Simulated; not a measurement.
Input and output for rocksalt LuSe (100), 1 layer: DFT, PBE, all-electron LAPW, scalar-relativistic.

The slab is cut from a bulk crystal relaxed on PAW files (its atoms may have been relaxed since), whose type needn't be the stable one.

Command: `dft run input.yaml --threads 1 --pin off --max-ram 3584MiB --backend cpu --events-out ev --progress --plain --runs-dir out` It took 36 s on 1 thread of Intel(R) Xeon(R) Platinum 8259CL CPU @ 2.50GHz (Skylake/Cascade Lake), with other jobs on the host, peak memory 0.63 GiB.

```yaml
crystal:
  lattice:
    - [3.9876039836, 0.0, 0.0]
    - [0.0, 3.9876039836, 0.0]
    - [0.0, 0.0, 16.0]
  atoms:
    - { symbol: Lu, position: [0.25, 0.25, 0.5] }
    - { symbol: Se, position: [0.75, 0.75, 0.5] }
kpoints:
  mp_grid: { grid: [7, 7, 1] }
scf:
  occupations: { method: fermi_dirac, width: 0.02 }
hamiltonian:
  xc: pbe
  pseudopotentials: { kind: all_electron, lapw: { basis_error: 0.001 } }
output:
  forces: true
  stress: true
  eigenvalues: true
  populations: true
  dos: { projected: true, de: 0.2, e_range: [-14, 8] }
efield:
  axis: 3
  amplitude: 0
  dipole_correction: true
```

Output:

```
Lu: projections on atomic orbitals take those of the free atom 1s2 2s2 2p6 3s2 3p6 3d10 4s2 4p6 4d10 4f14 5s2 5p6 5d1 6s2, of charge +0.00 (hamiltonian.pseudopotentials.projection_atoms)
Se: projections on atomic orbitals take those of the free atom 1s2 2s2 2p6 3s2 3p6 3d10 4s2 4p4, of charge +0.00 (hamiltonian.pseudopotentials.projection_atoms)
LAPW: plane waves up to 7.992 Å⁻¹, error target 1.0e-3 eV per atom; small_component_spin mean_spin; Se in spheres of 1.317 Å, 24 of its electrons in bands, Dirac shells []; Lu in spheres of 1.503 Å, 35 of its electrons in bands, Dirac shells [] (how accurate: hamiltonian.pseudopotentials.lapw.basis_error, Limitations)
Engine: dft
Pseudopotentials: kind: all_electron
Pseudopotential: Lu, LAPW, valence charge 35, lapw/all_electron/scalar/gaussian/Lu, Koelling and Harmon's equation, gaussian nucleus
Pseudopotential: Se, LAPW, valence charge 24, lapw/all_electron/scalar/gaussian/Se, Koelling and Harmon's equation, gaussian nucleus
Functional definition: PBE
  parameter kappa = 0.804
  parameter beta = 0.06672455060314922
  exchange = pbe_x(kappa = kappa, mu = beta*pi^2/3)
  correlation = pbe_c(beta = beta)
Crystal: 2 atoms, lattice volume = 254.416 Å³
Basis set: ecut = 243.34389189683796 eV, 2153 PW (Γ), exchange–correlation at level 2
Bands: 36, of which v1, the nominal top of the filled ones, is band 30 counted from 1 (29 counted from 0)
Symmetry: 8 space group operations
k-points: 10 of 49
Non-local potential: Lu, projectors of the file, none
Non-local potential: Se, projectors of the file, none
Initial density: superposition of atomic densities (neutral atoms: chi_scale 0, normalization atom)
Initial wavefunctions: plane waves of lowest kinetic energy (no species holds an atomic orbital)
Functional: x = pbe(κ = 0.804, μ = 0.2195149727645171), c = pbe(β = 0.06672455060314922)
iter 1 solved again at ethr=3.10e-3 eV; its pass at ethr=1.00e-1 eV (dr2=1.83e0 eV) is discarded
SCF iter   1: F=—  HF=-462370.956382 eV  |F-HF|=—  |Δ(HF+E_count)|=         —  Δρ=1.52e-2  dr2=1.83e0  ethr=3.10e-3  p=0.000 e·Å  D=5.55e-16 V/Å  ΔV_dip=-0.00 eV  dr2_dipole=1.11e-12  V_vac-E_F(+/−)=3.70/3.70 eV  ⟨swp⟩=2.0  Hψ=2288  notcnv=0
efield: sawtooth ramp at fractional position 0.9500 (placed from the atoms, in the widest stretch of the axis that holds none; the zero of the levels goes with the place), width 0.1000; the density the first Hamiltonian is built on has a dipole p = 0.000 e·Å; the dipole correction subtracts the counter field D = 4.38e-14 V/Å, which shifts the + side's vacuum level by -0.00 eV against the − side's; the planar-averaged density in the ramp window peaks in size at 4.2e-6 e/Å³
preconditioner: auto → LDOS  [insulator: Δε(μ)=0.257 eV  Ē_g=8.605 eV  σ=0.020 eV  W_gap=0.56  n_scr=38 (ndim 8)  ℏωp=11.2 eV  f_vac=0.726  D(μ)=3.37/eV (n_scr^D=6)  ε∞_Penn≈2.7  β→1.0]
iter 2 solved again at ethr=1.77e-4 eV; its pass at ethr=3.10e-3 eV (dr2=1.05e-1 eV) is discarded
SCF iter   2: F=—  HF=-462370.201844 eV  |F-HF|=—  |Δ(HF+E_count)|=   7.55e-1  Δρ=6.63e-3  dr2=1.05e-1  ethr=1.77e-4  p=-0.000 e·Å  D=-2.93e-8 V/Å  ΔV_dip=0.00 eV  dr2_dipole=4.02e-12  V_vac-E_F(+/−)=3.24/3.24 eV  ⟨swp⟩=2.0  Hψ=2007  notcnv=0
SCF iter   3: F=—  HF=-462370.419008 eV  |F-HF|=—  |Δ(HF+E_count)|=   2.17e-1  Δρ=2.11e-3  dr2=2.22e-2  ethr=1.77e-4  p=-0.000 e·Å  D=-4.58e-8 V/Å  ΔV_dip=0.00 eV  dr2_dipole=3.79e-12  V_vac-E_F(+/−)=3.36/3.36 eV  ⟨swp⟩=3.0  Hψ=1249  notcnv=0
SCF iter   4: F=—  HF=-462370.325922 eV  |F-HF|=—  |Δ(HF+E_count)|=   9.31e-2  Δρ=1.56e-3  dr2=1.48e-2  ethr=3.76e-5  p=-0.000 e·Å  D=-9.68e-7 V/Å  ΔV_dip=0.00 eV  dr2_dipole=2.06e-11  V_vac-E_F(+/−)=3.36/3.36 eV  ⟨swp⟩=3.0  Hψ=1211  notcnv=0
SCF iter   5: F=—  HF=-462370.326570 eV  |F-HF|=—  |Δ(HF+E_count)|=         —  Δρ=6.93e-4  dr2=2.70e-3  ethr=2.52e-5  p=-0.000 e·Å  D=-6.47e-7 V/Å  ΔV_dip=0.00 eV  dr2_dipole=1.03e-12  V_vac-E_F(+/−)=3.34/3.34 eV  ⟨swp⟩=2.0  Hψ=1137  notcnv=0
the basis was enlarged: its passes take 353.5 KiB over the memory plan, 1 of 1 planned eigensolver slots
SCF iter   6: F=—  HF=-462370.326945 eV  |F-HF|=—  |Δ(HF+E_count)|=   3.75e-4  Δρ=3.45e-4  dr2=7.74e-4  ethr=4.57e-6  p=-0.000 e·Å  D=-5.22e-7 V/Å  ΔV_dip=0.00 eV  dr2_dipole=1.94e-12  V_vac-E_F(+/−)=3.35/3.35 eV  ⟨swp⟩=2.7  Hψ=1132  notcnv=0
SCF iter   7: F=—  HF=-462370.327286 eV  |F-HF|=—  |Δ(HF+E_count)|=   3.41e-4  Δρ=1.92e-4  dr2=2.19e-4  ethr=1.31e-6  p=-0.000 e·Å  D=-2.90e-7 V/Å  ΔV_dip=0.00 eV  dr2_dipole=8.08e-14  V_vac-E_F(+/−)=3.37/3.37 eV  ⟨swp⟩=3.0  Hψ=1136  notcnv=0
SCF iter   8: F=—  HF=-462370.327297 eV  |F-HF|=—  |Δ(HF+E_count)|=   1.16e-5  Δρ=5.27e-5  dr2=2.56e-5  ethr=3.70e-7  p=-0.000 e·Å  D=-1.77e-7 V/Å  ΔV_dip=0.00 eV  dr2_dipole=4.60e-13  V_vac-E_F(+/−)=3.37/3.37 eV  ⟨swp⟩=2.6  Hψ=1097  notcnv=0
SCF iter   9: F=—  HF=-462370.327296 eV  |F-HF|=—  |Δ(HF+E_count)|=   1.09e-6  Δρ=2.42e-5  dr2=8.15e-6  ethr=4.33e-8  p=-0.000 e·Å  D=-7.35e-8 V/Å  ΔV_dip=0.00 eV  dr2_dipole=2.51e-17  V_vac-E_F(+/−)=3.38/3.38 eV  ⟨swp⟩=3.0  Hψ=1117  notcnv=0
SCF iter  10: F=—  HF=-462370.327296 eV  |F-HF|=—  |Δ(HF+E_count)|=   7.28e-9  Δρ=5.93e-6  dr2=4.20e-7  ethr=1.38e-8  p=-0.000 e·Å  D=-4.01e-8 V/Å  ΔV_dip=0.00 eV  dr2_dipole=8.14e-14  V_vac-E_F(+/−)=3.39/3.39 eV  ⟨swp⟩=3.0  Hψ=1111  notcnv=0
SCF iter  11: F=-462370.327296 eV  HF=-462370.327296 eV  |F-HF|=6.40e-10  |Δ(HF+E_count)|=   6.09e-8  Δρ=1.75e-6  dr2=1.46e-8  ethr=7.13e-10  p=-0.000 e·Å  D=-3.27e-9 V/Å  ΔV_dip=0.00 eV  dr2_dipole=2.55e-13  V_vac-E_F(+/−)=3.39/3.39 eV  ⟨swp⟩=3.0  Hψ=1128  notcnv=0
SCF 1 converged in 11 iterations: F = -462370.327296 eV  dr2 = 1.46e-8
SCF converged after 11 iterations
Free energy (F): -462370.327296 eV
Harris-Foulkes:  -462370.327296 eV  (|F-HF|=6.40e-10)
Internal energy: -462370.320732 eV  (E = F + TS)
E sigma→0 (E₀):  -462370.324014 eV
Entropy (-TS):   -0.006565 eV (-3.282 meV/atom)
Fermi energy:    0.286396 eV
Dipole field:    D = -0.000000 V/Å  (p = -0.000000 e·Å, saw-weighted, corrected)
Work function:   Φ+ = 3.3880 eV   Φ− = 3.3880 eV
Levels:          The Fermi level and band energies are counted from a zero that moves with the ramp; work functions are not
--- Per-component energies (eV) ---
  E_band       = -4107.580472
  E_kinetic    = 507198.355207
  E_xc         = -10603.989889
  E_efield     = 0.000000  (sawtooth field / dipole correction)
  E_electrostatic = -958964.686049  (all electrons and nuclei)
  E_smearing   = -0.006565  (= −TS)
  E_closure    = 0.000000  (closes the sum)
  E_atoms      = -462360.727650  (free atoms, spherical and without spin; not in F)
  Σ components = -462370.327296   (vs F -462370.327296, Δ=0.00e0)
  Basis errors (estimates in eV, not in F): energy 4.7e-4 per atom: plane waves 4.3e-4 (2.6e-4 summed), levels above the bands 9.7e-66, relativity 4.5e-8, radial functions 3.8e-5, core shells 1.2e-6; eigenvalues (radial functions only) 1.4e-6; not estimated: angular momenta, meshes, grids; target (lapw.basis_error) 1.0e-3; muffin-tin radii Se 1.317 Å, Lu 1.503 Å
--- Forces (eV/Å), atoms counted from 1 ---
  atom   1  Lu     0.00000000     0.00000000    -0.00000023
  atom   2  Se    -0.00000000     0.00000000     0.00000002
  max |Σ_I F_I| component: 2.18e-7 eV/Å
--- Stress (GPa, compression-positive) ---
       -1.246254       0.000000      -0.000000
        0.000000      -1.246254       0.000000
       -0.000000       0.000000       0.000454
  P = ⅓ Tr σ = -0.8307 GPa (-8.307 kbar)
--- Band table (eV; the first three rows and the last of 10) ---
  k-point 0: bands = ["-208.7494", "-188.5619", "-188.5573", "-188.5573", "-188.4892", "-188.4876", "-148.2181", "-148.2181", "-148.2128", "-57.8333", "-48.4483", "-48.4362", "-48.4280", "-48.4280", "-48.4276", "-28.5944", "-28.4300", "-28.4300", "-14.2139", "-6.6088", "-6.6025", "-6.6025", "-6.5603", "-6.5555", "-6.5300", "-6.5300", "-3.6205", "-2.7624", "-2.7624", "-1.0218", "-0.5565", "1.4389", "1.8010", "1.9456", "1.9456", "2.4808"]
  k-point 1: bands = ["-208.7494", "-188.5619", "-188.5573", "-188.5573", "-188.4892", "-188.4876", "-148.2181", "-148.2181", "-148.2128", "-57.8330", "-48.4484", "-48.4361", "-48.4280", "-48.4280", "-48.4277", "-28.5934", "-28.4449", "-28.4276", "-14.1056", "-6.6055", "-6.6015", "-6.5973", "-6.5590", "-6.5564", "-6.5340", "-6.5245", "-3.8039", "-3.6150", "-3.1427", "-0.5425", "-0.0734", "1.8576", "2.0123", "2.1741", "2.6162", "2.6490"]
  k-point 2: bands = ["-208.7494", "-188.5619", "-188.5573", "-188.5573", "-188.4892", "-188.4876", "-148.2181", "-148.2181", "-148.2128", "-57.8325", "-48.4485", "-48.4360", "-48.4280", "-48.4280", "-48.4277", "-28.5911", "-28.4783", "-28.4224", "-13.8444", "-6.5981", "-6.5959", "-6.5871", "-6.5582", "-6.5559", "-6.5392", "-6.5068", "-5.1876", "-3.7819", "-3.6069", "0.1225", "0.8398", "1.8148", "2.1725", "2.9072", "3.7215", "3.8564"]
  k-point 9: bands = ["-208.7494", "-188.5619", "-188.5573", "-188.5573", "-188.4892", "-188.4876", "-148.2181", "-148.2181", "-148.2128", "-57.8310", "-48.4481", "-48.4357", "-48.4280", "-48.4280", "-48.4276", "-28.5848", "-28.4869", "-28.4861", "-13.7141", "-6.6153", "-6.6128", "-6.5858", "-6.5789", "-6.5469", "-6.4961", "-6.4930", "-4.6492", "-4.3860", "-2.7616", "0.3713", "0.5876", "0.7022", "2.2899", "3.5339", "3.6436", "4.3914"]
--- Löwdin populations: 2 sites ---
  site symbol       q [e]
     0     Lu     70.5736
     1     Se     34.3665
  spilling = 0.000571 (of n_electrons = 105.000000)
```

populations.tsv:

```
# site	symbol	l	j	q
# orbitals = lowdin
# n_electrons = 105.000000
# spilling = 0.000571
# projection_atom_Lu: 1s2 2s2 2p6 3s2 3p6 3d10 4s2 4p6 4d10 4f14 5s2 5p6 5d1 6s2
# projection_atom_Se: 1s2 2s2 2p6 3s2 3p6 3d10 4s2 4p4
0	Lu	0_1S	-	2.000000
0	Lu	0_2S	-	1.999995
0	Lu	0_3S	-	1.999936
0	Lu	0_4S	-	1.999324
0	Lu	0_5S	-	1.986818
0	Lu	0_6S	-	0.793719
0	Lu	1_2P	-	6.000000
0	Lu	1_3P	-	6.000000
0	Lu	1_4P	-	5.999972
0	Lu	1_5P	-	5.994776
0	Lu	2_3D	-	10.000000
0	Lu	2_4D	-	9.999986
0	Lu	2_5D	-	1.802300
0	Lu	3_4F	-	13.996750
1	Se	0_1S	-	1.999990
1	Se	0_2S	-	1.999542
1	Se	0_3S	-	1.990570
1	Se	0_4S	-	1.704079
1	Se	1_2P	-	5.999994
1	Se	1_3P	-	5.998294
1	Se	1_4P	-	4.674980
1	Se	2_3D	-	9.999049
```

Next run (vacuum of 9 Å), as changes to the input before:

```diff
-    - [0.0, 0.0, 16.0]
+    - [0.0, 0.0, 9.0]
   atoms:
   eigenvalues: true
-  populations: true
-  dos: { projected: true, de: 0.2, e_range: [-14, 8] }
 efield:
```

Results part of the output:

```
WARN: efield: at this solve's end the planar-averaged density reaches 1.68e-3 e/Å³ inside the ramp window [0.8389, 0.1611] (bound 1e-5 e/Å³); the window's nearer edge stands 3.05 Å from this solve's nearest atom along the axis. Its work functions, free energy, forces, stress, dipole, levels and responses can be off, and this figure does not tell by how much. The cell may have no vacuum along `efield.axis`. A short vacuum, a low `basis.ecutwfc` or `basis.ecutrho_ratio` and negative occupations (`scf.occupations.method`) can put density there. See the manual's quickstart, § The vacuum guard
SCF 1 converged in 11 iterations: F = -462370.350224 eV  dr2 = 4.91e-8
SCF converged after 11 iterations
Free energy (F): -462370.350224 eV
Harris-Foulkes:  -462370.350224 eV  (|F-HF|=6.33e-8)
Internal energy: -462370.343939 eV  (E = F + TS)
E sigma→0 (E₀):  -462370.347082 eV
Entropy (-TS):   -0.006285 eV (-3.142 meV/atom)
Fermi energy:    3.068996 eV
Dipole field:    D = 0.000000 V/Å  (p = 0.000000 e·Å, saw-weighted, corrected)
Work function:   Φ+ = 3.4576 eV (in doubt: plateau slope 2.9e-1 eV/Å)   Φ− = 3.4834 eV (in doubt: plateau slope 2.2e-1 eV/Å)
Levels:          The Fermi level and band energies are counted from a zero that moves with the ramp; work functions are not
Vacuum region:   at the solve's end the planar-averaged density reaches 1.68e-3 e/Å³ inside the ramp window [0.8389, 0.1611] (bound 1e-5 e/Å³)
--- Per-component energies (eV) ---
  E_band       = -3943.393084
[... lines left out ...]
  Basis errors (estimates in eV, not in F): energy 4.7e-4 per atom: plane waves 4.2e-4 (2.6e-4 summed), levels above the bands 2.1e-68, relativity 4.5e-8, radial functions 4.4e-5, core shells 1.2e-6; eigenvalues (radial functions only) 1.4e-6; not estimated: angular momenta, meshes, grids; target (lapw.basis_error) 1.0e-3; muffin-tin radii Se 1.317 Å, Lu 1.503 Å
--- Forces (eV/Å), atoms counted from 1 ---
  atom   1  Lu    -0.00000000     0.00000000    -0.00000001
  atom   2  Se     0.00000000     0.00000000     0.00000001
  max |Σ_I F_I| component: 2.99e-9 eV/Å
--- Stress (GPa, compression-positive) ---
       -2.245020       0.000000      -0.000000
        0.000000      -2.245020       0.000000
       -0.000000       0.000000      -0.198031
  P = ⅓ Tr σ = -1.5627 GPa (-15.627 kbar)
--- Band table (eV; the first three rows and the last of 10) ---
  k-point 0: bands = ["-205.9554", "-185.7882", "-185.7836", "-185.7836", "-185.7160", "-185.7147", "-145.4247", "-145.4247", "-145.4174", "-55.0604", "-45.6553", "-45.6432", "-45.6334", "-45.6334", "-45.6326", "-25.8194", "-25.6561", "-25.6561", "-11.4202", "-3.8348", "-3.8286", "-3.8286", "-3.7868", "-3.7819", "-3.7567", "-3.7567", "-0.8107", "0.0288", "0.0288", "1.7636", "2.2211", "4.2197", "4.5700", "4.7347", "4.7347", "5.8764"]
  k-point 1: bands = ["-205.9554", "-185.7882", "-185.7836", "-185.7836", "-185.7160", "-185.7147", "-145.4247", "-145.4247", "-145.4174", "-55.0602", "-45.6554", "-45.6432", "-45.6334", "-45.6334", "-45.6326", "-25.8184", "-25.6711", "-25.6538", "-11.3118", "-3.8315", "-3.8276", "-3.8234", "-3.7856", "-3.7827", "-3.7608", "-3.7513", "-1.0132", "-0.8064", "-0.3526", "2.2417", "2.7007", "4.6787", "4.8010", "4.9561", "5.3978", "5.9327"]
  k-point 2: bands = ["-205.9554", "-185.7882", "-185.7836", "-185.7836", "-185.7160", "-185.7147", "-145.4247", "-145.4247", "-145.4174", "-55.0596", "-45.6555", "-45.6430", "-45.6335", "-45.6334", "-45.6326", "-25.8162", "-25.7044", "-25.6486", "-11.0505", "-3.8243", "-3.8218", "-3.8134", "-3.7846", "-3.7825", "-3.7657", "-3.7338", "-2.3977", "-0.9927", "-0.8005", "2.9026", "3.6208", "4.6618", "4.9603", "5.9291", "6.4187", "6.6399"]
  k-point 9: bands = ["-205.9554", "-185.7882", "-185.7836", "-185.7836", "-185.7160", "-185.7147", "-145.4247", "-145.4247", "-145.4174", "-55.0581", "-45.6551", "-45.6427", "-45.6335", "-45.6335", "-45.6325", "-25.8099", "-25.7130", "-25.7122", "-10.9202", "-3.8414", "-3.8389", "-3.8120", "-3.8050", "-3.7735", "-3.7232", "-3.7201", "-1.8581", "-1.5946", "0.0426", "3.1691", "3.3866", "3.5012", "5.0714", "6.3130", "6.4249", "7.3201"]
```

Next run (field of 0.5 V/Å along the normal), as changes to the input before:

```diff
-    - [0.0, 0.0, 9.0]
+    - [0.0, 0.0, 16.0]
   atoms:
   axis: 3
-  amplitude: 0
+  amplitude: 0.5
   dipole_correction: true
```

Results part of the output:

```
WARN: efield: at this solve's end the planar-averaged density reaches 2.41e-5 e/Å³ inside the ramp window [0.8875, 0.1125] (bound 1e-5 e/Å³); the window's nearer edge stands 6.20 Å from this solve's nearest atom along the axis. Its free energy, forces, stress, dipole, levels and responses can be off, and this figure does not tell by how much. A short vacuum, a low `basis.ecutwfc` or `basis.ecutrho_ratio` and negative occupations (`scf.occupations.method`) can put density there. See the manual's quickstart, § The vacuum guard
SCF 1 converged in 12 iterations: F = -462370.379306 eV  dr2 = 3.42e-8
SCF converged after 12 iterations
Free energy (F): -462370.379306 eV
Harris-Foulkes:  -462370.379306 eV  (|F-HF|=5.26e-8)
Internal energy: -462370.372826 eV  (E = F + TS)
E sigma→0 (E₀):  -462370.376066 eV
Entropy (-TS):   -0.006480 eV (-3.240 meV/atom)
Fermi energy:    0.219487 eV
Dipole field:    D = 0.149341 V/Å  (p = 0.209972 e·Å, saw-weighted, corrected)
Work function:   not extracted (applied field tilts the vacuum); planar V_es + V_field profile in the machine report
Levels:          The Fermi level and band energies are counted from a zero that moves with the ramp; work functions are not
Vacuum region:   at the solve's end the planar-averaged density reaches 2.41e-5 e/Å³ inside the ramp window [0.8875, 0.1125] (bound 1e-5 e/Å³)
--- Per-component energies (eV) ---
  E_band       = -4111.621741
  E_kinetic    = 507198.318112
[... lines left out ...]
  Σ components = -462370.379306   (vs F -462370.379306, Δ=0.00e0)
  Basis errors (estimates in eV, not in F): energy 4.7e-4 per atom: plane waves 4.3e-4 (2.6e-4 summed), levels above the bands 9.6e-60, relativity 4.5e-8, radial functions 3.8e-5, core shells 1.2e-6; eigenvalues (radial functions only) 1.4e-6; not estimated: angular momenta, meshes, grids; target (lapw.basis_error) 1.0e-3; muffin-tin radii Se 1.317 Å, Lu 1.503 Å
--- Forces (eV/Å), atoms counted from 1 ---
  atom   1  Lu    -0.00000000     0.00000000    -0.01186540
  atom   2  Se    -0.00000000     0.00000000     0.01208017
  max |Σ_I F_I| component: 2.15e-4 eV/Å
--- Stress (GPa, compression-positive) ---
       -1.227916       0.000000      -0.000000
        0.000000      -1.227916       0.000000
       -0.000000       0.000000       0.001020
  P = ⅓ Tr σ = -0.8183 GPa (-8.183 kbar)
--- Band table (eV; the first three rows and the last of 10) ---
  k-point 0: bands = ["-208.8113", "-188.6361", "-188.6314", "-188.6314", "-188.5635", "-188.5620", "-148.2802", "-148.2802", "-148.2740", "-57.9077", "-48.5106", "-48.4985", "-48.4896", "-48.4896", "-48.4890", "-28.6686", "-28.5033", "-28.5033", "-14.2757", "-6.6829", "-6.6765", "-6.6765", "-6.6344", "-6.6296", "-6.6041", "-6.6041", "-3.6768", "-2.8254", "-2.8254", "-1.0881", "-0.6205", "1.3699", "1.6601", "1.8803", "1.8803", "1.9267"]
  k-point 1: bands = ["-208.8113", "-188.6361", "-188.6314", "-188.6314", "-188.5635", "-188.5620", "-148.2802", "-148.2802", "-148.2740", "-57.9074", "-48.5107", "-48.4984", "-48.4896", "-48.4896", "-48.4890", "-28.6676", "-28.5182", "-28.5010", "-14.1673", "-6.6796", "-6.6755", "-6.6713", "-6.6331", "-6.6304", "-6.6081", "-6.5986", "-3.8674", "-3.6712", "-3.2063", "-0.6077", "-0.1427", "1.7605", "1.9467", "2.0832", "2.1059", "2.5587"]
  k-point 2: bands = ["-208.8113", "-188.6361", "-188.6314", "-188.6314", "-188.5635", "-188.5620", "-148.2802", "-148.2802", "-148.2740", "-57.9069", "-48.5108", "-48.4983", "-48.4896", "-48.4896", "-48.4890", "-28.6653", "-28.5516", "-28.4958", "-13.9061", "-6.6723", "-6.6698", "-6.6613", "-6.6323", "-6.6301", "-6.6131", "-6.5810", "-5.2514", "-3.8460", "-3.6635", "0.0550", "0.7695", "1.7474", "2.1065", "2.5605", "3.2065", "3.7890"]
  k-point 9: bands = ["-208.8113", "-188.6361", "-188.6314", "-188.6314", "-188.5635", "-188.5620", "-148.2802", "-148.2802", "-148.2740", "-57.9054", "-48.5104", "-48.4980", "-48.4896", "-48.4896", "-48.4890", "-28.6590", "-28.5602", "-28.5594", "-13.7758", "-6.6893", "-6.6869", "-6.6600", "-6.6528", "-6.6210", "-6.5703", "-6.5672", "-4.7123", "-4.4489", "-2.8183", "0.3096", "0.5240", "0.6463", "2.2211", "3.4638", "3.5749", "4.2938"]
```

Spin–orbit coupling is left out, which matters for the heavy atoms. The cell is 1×1, so reconstructions are forbidden, and in slabs of four or five layers the relaxations can be far larger than at a real surface. The program warned of electron density in the middle of the vacuum in some runs, so work functions there carry some error.
